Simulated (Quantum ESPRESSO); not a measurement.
# CaO, rock salt type, strained in the (001) plane, stepped through biaxial strain in the plane, part 2 of 6

What law, if any, do the results for CaO, rock salt type, strained in the (001) plane follow against biaxial strain in the plane?

Quantum ESPRESSO 7.5; plane-wave DFT, PBE, GBRV ultrasoft pseudopotentials.

So far. Step 2 (Variable-cell relaxation of the reference):  The last row is no step: it is a fresh SCF in the final cell with a new plane-wave basis, +0 meV from the row before.

**3. Variable-cell relaxation, -4 %**

What the set-up leaves free in this member is relaxed.

The input, m0.relax.in:

```
&control
  prefix = 'm0.relax'
  outdir = './out'
  pseudo_dir = './pseudo'
  nstep = 40
  forc_conv_thr = 0.001
  calculation = 'vc-relax'
/
&system
  ibrav = 0
  nat = 4
  ntyp = 2
  ecutwfc = 50
  ecutrho = 250
  occupations = 'fixed'
/
&electrons
  conv_thr = 1e-10
  mixing_beta = 0.6
  electron_maxstep = 120
/
&ions
/
&cell
  cell_dofree = 'z'
  press_conv_thr = 0.3
/
ATOMIC_SPECIES
  Ca  40.0780  ca_pbe_v1.uspp.F.UPF
  O   15.9990  o_pbe_v1.2.uspp.F.UPF
CELL_PARAMETERS angstrom
  3.27848195040000 0.00000000000000 0.00000000000000
  0.00000000000000 3.27848195040000 0.00000000000000
  0.00000000000000 0.00000000000000 4.82964651000000
ATOMIC_POSITIONS crystal
  Ca  0.000000000000 0.000000000000 0.000000000000
  O   0.500000000000 0.500000000000 0.000000000000
  Ca  0.500000000000 0.500000000000 0.500000000000
  O   0.000000000000 0.000000000000 0.500000000000
K_POINTS automatic
  8 8 6 0 0 0
```

Run with:

```sh
$ OMP_NUM_THREADS=1 mpirun -n 4 pw.x -nk 4 -in m0.relax.in > m0.relax.out
```

Log:

```text
[banner, memory and clock lines left out]
Program PWSCF v.7.5 starts
[citation notice left out]

[...]
Message from routine setup:
[...]
bravais-lattice index     =            0
     lattice parameter (alat)  =       6.1954  a.u.
     unit-cell volume          =     350.3140 (a.u.)^3
     number of atoms/cell      =            4
     number of atomic types    =            2
     number of electrons       =        32.00
     number of Kohn-Sham states=           16
     kinetic-energy cutoff     =      50.0000  Ry
     charge density cutoff     =     250.0000  Ry
     scf convergence threshold =      1.0E-10
     mixing beta               =       0.6000
     number of iterations used =            8  plain     mixing
     energy convergence thresh.=      1.0E-04
     force convergence thresh. =      1.0E-03
     press convergence thresh. =      3.0E-01
     Exchange-correlation= SLA  PW   PBE  PBE
                           (   1   4   3   4   0   0   0)
     nstep                     =           40

[...]
PseudoPot. # 1 for Ca read from file:
     ./pseudo/ca_pbe_v1.uspp.F.UPF
     Pseudo is Ultrasoft + core correction, Zval = 10.0
     Generated by new atomic code, or converted to UPF format
     Using radial grid of  845 points,  6 beta functions with:
                l(1) =   0
                l(2) =   0
                l(3) =   1
                l(4) =   1
                l(5) =   2
                l(6) =   2
     Q(r) pseudized with  8 coefficients,  rinner =    1.500   1.500   1.500
                                                       1.500   1.500

     PseudoPot. # 2 for O  read from file:
     ./pseudo/o_pbe_v1.2.uspp.F.UPF
     Pseudo is Ultrasoft + core correction, Zval =  6.0
     Generated by new atomic code, or converted to UPF format
     Using radial grid of  737 points,  5 beta functions with:
                l(1) =   0
                l(2) =   0
                l(3) =   1
                l(4) =   1
                l(5) =   2
     Q(r) pseudized with  8 coefficients,  rinner =    0.900   0.900   0.900
                                                       0.900   0.900

     atomic species   valence    mass     pseudopotential
     Ca               10.00    40.07800     Ca( 1.00)
     O                 6.00    15.99900     O ( 1.00)

     16 Sym. Ops., with inversion, found

[...]
number of k points=    60
[...]
Dense  grid:    23405 G-vectors     FFT dimensions: (  32,  32,  45)

     Smooth grid:    16769 G-vectors     FFT dimensions: (  27,  27,  45)

     Check: negative core charge=   -0.000003

     Initial potential from superposition of free atoms

     starting charge      31.9891, renormalised to      32.0000
     Starting wfcs are   28 randomized atomic wfcs

     per-process dynamical memory:    33.2 Mb

     Self-consistent Calculation

     iteration #  1     ecut=    50.00 Ry     beta= 0.60
     Davidson diagonalization with overlap
     ethr =  1.00E-02,  avg # of iterations =  1.0

     total energy              =    -214.57359232 Ry
     estimated scf accuracy    <       0.98724525 Ry

     iteration #  2     ecut=    50.00 Ry     beta= 0.60
[...]
total energy              =    -214.75671368 Ry
     estimated scf accuracy    <       1.35653425 Ry

     iteration #  3     ecut=    50.00 Ry     beta= 0.60
[...]
total energy              =    -215.00501075 Ry
     estimated scf accuracy    <       0.00881891 Ry

     iteration #  4     ecut=    50.00 Ry     beta= 0.60
[...]
total energy              =    -215.01053238 Ry
     estimated scf accuracy    <       0.02810536 Ry

     iteration #  5     ecut=    50.00 Ry     beta= 0.60
[...]
total energy              =    -215.01515240 Ry
     estimated scf accuracy    <       0.00008706 Ry

     iteration #  6     ecut=    50.00 Ry     beta= 0.60
[...]
total energy              =    -215.01516035 Ry
     estimated scf accuracy    <       0.00080654 Ry

[...]
iteration # 12     ecut=    50.00 Ry     beta= 0.60
[...]
total energy              =    -215.01521655 Ry
     estimated scf accuracy    <       0.00000001 Ry

     iteration # 13     ecut=    50.00 Ry     beta= 0.60
[...]
total energy              =    -215.01521655 Ry
     estimated scf accuracy    <          6.5E-10 Ry

     iteration # 14     ecut=    50.00 Ry     beta= 0.60
[...]
total energy              =    -215.01521655 Ry
     estimated scf accuracy    <          4.1E-10 Ry

     iteration # 15     ecut=    50.00 Ry     beta= 0.60
[...]
End of self-consistent calculation

          k = 0.0000 0.0000 0.0000 (  2109 PWs)   bands (ev):

   -28.8105 -28.6459 -10.2788  -9.7623  -9.7623  -9.5373  -9.5122  -9.5122
    -7.0526  -6.8273   7.1279   8.2775   8.2775   8.4779   8.5977   8.5977

          k = 0.0000 0.0000 0.1131 (  2061 PWs)   bands (ev):

   -28.7994 -28.6569 -10.2830  -9.7457  -9.7457  -9.6652  -9.5291  -9.5291
    -6.9123  -6.7433   6.9956   8.0415   8.2782   8.2782   8.5485   8.5485

[...]
highest occupied level (ev):     8.5977

!    total energy              =    -215.01521655 Ry
     estimated scf accuracy    <          1.0E-12 Ry

     The total energy is the sum of the following terms:
     one-electron contribution =     -46.56151079 Ry
     hartree contribution      =      40.27399138 Ry
     xc contribution           =     -38.95794352 Ry
     ewald contribution        =    -169.76975362 Ry

     convergence has been achieved in  15 iterations

     Forces acting on atoms (cartesian axes, Ry/au):

     atom    1 type  1   force =     0.00000000    0.00000000    0.00000000
     atom    2 type  2   force =     0.00000000    0.00000000    0.00000000
     atom    3 type  1   force =     0.00000000    0.00000000    0.00000000
     atom    4 type  2   force =     0.00000000    0.00000000    0.00000000

     Total force =     0.000000     Total SCF correction =     0.000000

     Computing stress (Cartesian axis) and pressure

          total   stress  (Ry/bohr**3)                   (kbar)     P=      108.32
   0.00093369   0.00000000   0.00000000          137.35        0.00        0.00
   0.00000000   0.00093369   0.00000000            0.00      137.35        0.00
   0.00000000   0.00000000   0.00034157            0.00        0.00       50.25

     BFGS Geometry Optimization
     Energy error            =      1.0E-03 Ry
     Gradient error          =      0.0E+00 Ry/Bohr
     Cell gradient error     =      5.0E+01 kbar

     number of scf cycles    =   1
     number of bfgs steps    =   0

     enthalpy           new  =    -215.0152165513 Ry

     new trust radius        =       0.0319654768 bohr
     new conv_thr            =            1.0E-10 Ry

     new unit-cell volume =    353.30548 a.u.^3 (    52.35447 Ang^3 )
     density =      3.55721 g/cm^3

CELL_PARAMETERS (angstrom)
   3.278481950   0.000000000   0.000000000
   0.000000000   3.278481950   0.000000000
   0.000000000   0.000000000   4.870888325

ATOMIC_POSITIONS (crystal)
Ca               0.0000000000        0.0000000000        0.0000000000
O                0.5000000000        0.5000000000        0.0000000000
Ca               0.5000000000        0.5000000000        0.5000000000
O                0.0000000000        0.0000000000        0.5000000000

[...]
NEW-OLD atomic charge density approx. for the potential
     New effective cutoffs (rho, wfc):  249.74   49.99

     Check: negative core charge=   -0.000003

     per-process dynamical memory:    57.1 Mb

[...]
!    total energy              =    -215.01604333 Ry
[...]
Total force =     0.000000     Total SCF correction =     0.000000
[...]
number of bfgs steps    =   1
[...]
new trust radius        =       0.0477447950 bohr
[...]
!    total energy              =    -215.01661358 Ry
[...]
Total force =     0.000000     Total SCF correction =     0.000000
[...]
number of bfgs steps    =   2
[...]
new trust radius        =       0.0127802763 bohr
[...]
!    total energy              =    -215.01664349 Ry
[...]
Total force =     0.000000     Total SCF correction =     0.000000
[...]
number of bfgs steps    =   3
[...]
new trust radius        =       0.0014056907 bohr
[...]
!    total energy              =    -215.01664380 Ry
[...]
Total force =     0.000000     Total SCF correction =     0.000000
[...]
Self-consistent Calculation

     iteration #  1     ecut=    50.00 Ry     beta= 0.60
     Davidson diagonalization with overlap
     ethr =  1.00E-06,  avg # of iterations =  5.2

     total energy              =    -214.58855061 Ry
     estimated scf accuracy    <       0.97589750 Ry

[...]
iteration # 14     ecut=    50.00 Ry     beta= 0.60
[...]
End of self-consistent calculation

          k = 0.0000 0.0000 0.0000 (  2149 PWs)   bands (ev):

   -29.1864 -29.0470 -10.6258 -10.1166 -10.1166  -9.9531  -9.9041  -9.9041
    -7.3035  -7.0779   6.7390   8.0179   8.0179   8.1520   8.3222   8.3222

          k = 0.0000 0.0000 0.1104 (  2133 PWs)   bands (ev):

   -29.1770 -29.0563 -10.6197 -10.1024 -10.1024 -10.0529  -9.9184  -9.9184
    -7.1976  -7.0192   6.6398   7.7432   8.0216   8.0216   8.2799   8.2799

[...]
-29.1515 -29.0818 -10.5783 -10.2663 -10.0638 -10.0638  -9.957
```

Run time: 58 s. Hardware: 4 MPI ranks of Intel Xeon Platinum 8375C at 2.90GHz (Ice Lake), shared host; peak memory 0.37 GiB.

Step by step:

```csv
step,energy less that of the first step (eV),largest force (eV/Å),volume (Å³)
1,0.0000,0.0000,51.91
2,-0.0112,0.0000,52.35
3,-0.0190,0.0000,53.02
4,-0.0194,0.0000,53.20
5,-0.0194,0.0000,53.22
6,-0.0208,0.0000,53.22
```

```
conventional cell, symmetrised  before  after  change
                         a (Å)   3.278  3.278  -0.0 %
                         b (Å)   3.278  3.278  -0.0 %
                         c (Å)   4.830  4.951  +2.5 %
              volume (Å³/atom)   12.98  13.30  +2.5 %
```

Final coordinates:

```xyz
4
Lattice="3.2785 0.0000 0.0000 0.0000 3.2785 0.0000 0.0000 0.0000 4.9513" Properties=species:S:1:pos:R:3 pbc="T T T"
Ca    0.0000    0.0000    0.0000
O     1.6392    1.6392    0.0000
Ca    1.6392    1.6392    2.4756
O     0.0000    0.0000    2.4756
```

 The last row is no step: it is a fresh SCF in the final cell with a new plane-wave basis, -1 meV from the row before.

Read from the output:

| Property | Result |
| --- | --- |
| free energy | -2925.4519 eV |
| valence top, on the run's zero | 8.322 eV |

**4. Self-consistent run, -4 %**

The self-consistent run of this member.

The input, m0.scf.in:

```
&control
  prefix = 'm0.scf'
  outdir = './out'
  pseudo_dir = './pseudo'
  calculation = 'scf'
  tprnfor = .true.
/
&system
  ibrav = 0
  nat = 4
  ntyp = 2
  ecutwfc = 40
  ecutrho = 200
  occupations = 'fixed'
  nbnd = 20
/
&electrons
  conv_thr = 1e-09
  mixing_beta = 0.6
  electron_maxstep = 120
/
ATOMIC_SPECIES
  Ca  40.0780  ca_pbe_v1.uspp.F.UPF
  O   15.9990  o_pbe_v1.2.uspp.F.UPF
CELL_PARAMETERS angstrom
  3.27848195000000 0.00000000000000 0.00000000000000
  0.00000000000000 3.27848195000000 0.00000000000000
  0.00000000000000 0.00000000000000 4.95125118900000
ATOMIC_POSITIONS crystal
  Ca  0.000000000000 0.000000000000 0.000000000000
  O   0.500000000000 0.500000000000 0.000000000000
  Ca  0.500000000000 0.500000000000 0.500000000000
  O   0.000000000000 0.000000000000 0.500000000000
K_POINTS automatic
  8 8 6 0 0 0
```

Run with:

```sh
$ OMP_NUM_THREADS=1 mpirun -n 4 pw.x -nk 4 -in m0.scf.in > m0.scf.out
```

Log:

```text
[banner, memory and clock lines left out]
Program PWSCF v.7.5 starts
[citation notice left out]

[...]
Message from routine setup:
[...]
bravais-lattice index     =            0
     lattice parameter (alat)  =       6.1954  a.u.
     unit-cell volume          =     359.1345 (a.u.)^3
     number of atoms/cell      =            4
     number of atomic types    =            2
     number of electrons       =        32.00
     number of Kohn-Sham states=           20
     kinetic-energy cutoff     =      40.0000  Ry
     charge density cutoff     =     200.0000  Ry
     scf convergence threshold =      1.0E-09
     mixing beta               =       0.6000
     number of iterations used =            8  plain     mixing
     Exchange-correlation= SLA  PW   PBE  PBE
                           (   1   4   3   4   0   0   0)

[...]
PseudoPot. # 1 for Ca read from file:
     ./pseudo/ca_pbe_v1.uspp.F.UPF
     Pseudo is Ultrasoft + core correction, Zval = 10.0
     Generated by new atomic code, or converted to UPF format
     Using radial grid of  845 points,  6 beta functions with:
                l(1) =   0
                l(2) =   0
                l(3) =   1
                l(4) =   1
                l(5) =   2
                l(6) =   2
     Q(r) pseudized with  8 coefficients,  rinner =    1.500   1.500   1.500
                                                       1.500   1.500

     PseudoPot. # 2 for O  read from file:
     ./pseudo/o_pbe_v1.2.uspp.F.UPF
     Pseudo is Ultrasoft + core correction, Zval =  6.0
     Generated by new atomic code, or converted to UPF format
     Using radial grid of  737 points,  5 beta functions with:
                l(1) =   0
                l(2) =   0
                l(3) =   1
                l(4) =   1
                l(5) =   2
     Q(r) pseudized with  8 coefficients,  rinner =    0.900   0.900   0.900
                                                       0.900   0.900

     atomic species   valence    mass     pseudopotential
     Ca               10.00    40.07800     Ca( 1.00)
     O                 6.00    15.99900     O ( 1.00)

     16 Sym. Ops., with inversion, found

[...]
number of k points=    60
[...]
Dense  grid:    17115 G-vectors     FFT dimensions: (  27,  27,  45)

     Smooth grid:    12277 G-vectors     FFT dimensions: (  25,  25,  40)

     Check: negative core charge=   -0.000003

     Initial potential from superposition of free atoms

     starting charge      31.9891, renormalised to      32.0000
     Starting wfcs are   28 randomized atomic wfcs

     per-process dynamical memory:    25.6 Mb

     Self-consistent Calculation

     iteration #  1     ecut=    40.00 Ry     beta= 0.60
     Davidson diagonalization with overlap
     ethr =  1.00E-02,  avg # of iterations =  2.0

     total energy              =    -214.57139971 Ry
     estimated scf accuracy    <       0.99520344 Ry

     iteration #  2     ecut=    40.00 Ry     beta= 0.60
[...]
total energy              =    -214.73513624 Ry
     estimated scf accuracy    <       1.44001685 Ry

     iteration #  3     ecut=    40.00 Ry     beta= 0.60
[...]
total energy              =    -215.01100128 Ry
     estimated scf accuracy    <       0.00895269 Ry

     iteration #  4     ecut=    40.00 Ry     beta= 0.60
[...]
total energy              =    -215.01455697 Ry
     estimated scf accuracy    <       0.00865446 Ry

     iteration #  5     ecut=    40.00 Ry     beta= 0.60
[...]
total energy              =    -215.01589939 Ry
     estimated scf accuracy    <       0.00008337 Ry

     iteration #  6     ecut=    40.00 Ry     beta= 0.60
[...]
total energy              =    -215.01596690 Ry
     estimated scf accuracy    <       0.00040025 Ry

[...]
iteration #  9     ecut=    40.00 Ry     beta= 0.60
[...]
total energy              =    -215.01599358 Ry
     estimated scf accuracy    <       0.00000179 Ry

     iteration # 10     ecut=    40.00 Ry     beta= 0.60
[...]
total energy              =    -215.01599378 Ry
     estimated scf accuracy    <       0.00000009 Ry

     iteration # 11     ecut=    40.00 Ry     beta= 0.60
[...]
total energy              =    -215.01599382 Ry
     estimated scf accuracy    <          6.7E-09 Ry

     iteration # 12     ecut=    40.00 Ry     beta= 0.60
[...]
End of self-consistent calculation

          k = 0.0000 0.0000 0.0000 (  1539 PWs)   bands (ev):

   -29.1861 -29.0467 -10.6253 -10.1160 -10.1160  -9.9526  -9.9035  -9.9035
    -7.3043  -7.0787   6.7390   8.0181   8.0181   8.1523   8.3223   8.3223
    12.0562  13.1823  14.3205  14.7986

          k = 0.0000 0.0000 0.1104 (  1527 PWs)   bands (ev):

   -29.1768 -29.0560 -10.6192 -10.1019 -10.1019 -10.0524  -9.9179  -9.9179
    -7.1983  -7.0200   6.6398   7.7432   8.0218   8.0218   8.2800   8.2800
    12.1701  13.7146  14.1079  15.0324

[...]
highest occupied, lowest unoccupied level (ev):     8.3223   11.8683

!    total energy              =    -215.01599382 Ry
     estimated scf accuracy    <          7.4E-10 Ry

     The total energy is the sum of the following terms:
     one-electron contribution =     -48.90937775 Ry
     hartree contribution      =      41.03460647 Ry
     xc contribution           =     -38.91123723 Ry
     ewald contribution        =    -168.22998531 Ry

     convergence has been achieved in  12 iterations

     Forces acting on atoms (cartesian axes, Ry/au):

     atom    1 type  1   force =     0.00000000    0.00000000    0.00000000
     atom    2 type  2   force =     0.00000000    0.00000000    0.00000000
     atom    3 type  1   force =     0.00000000    0.00000000    0.00000000
     atom    4 type  2   force =     0.00000000    0.00000000    0.00000000

     Total force =     0.000000     Total SCF correction =     0.000000

[...]
```

The job ended after 6.9 s (4 MPI ranks; peak memory 0.31 GiB; 27 s of CPU time).

Numbers from this step:

* free energy: -2925.4416 eV
* conduction bottom, on the run's zero: 11.87 eV
* gap by band count: 3.546 eV

(Continued in part 3 of 6.)

[Logs are printed without paths, hosts, clocks, repeated set-up lines and the standing remarks that a program may print on its own settings, such as how far it seeks lower states.]

[Hosts, paths, dates, database ids (printed as entryN), source tags and the programs' standing remarks are cut or masked in the printed files.]

[Maps of the electrostatic potential energy from the unnamed code leave out the sawtooth potential of an applied field or a dipole correction, so their vacuum need not be flat; planar profiles and work functions include it.]
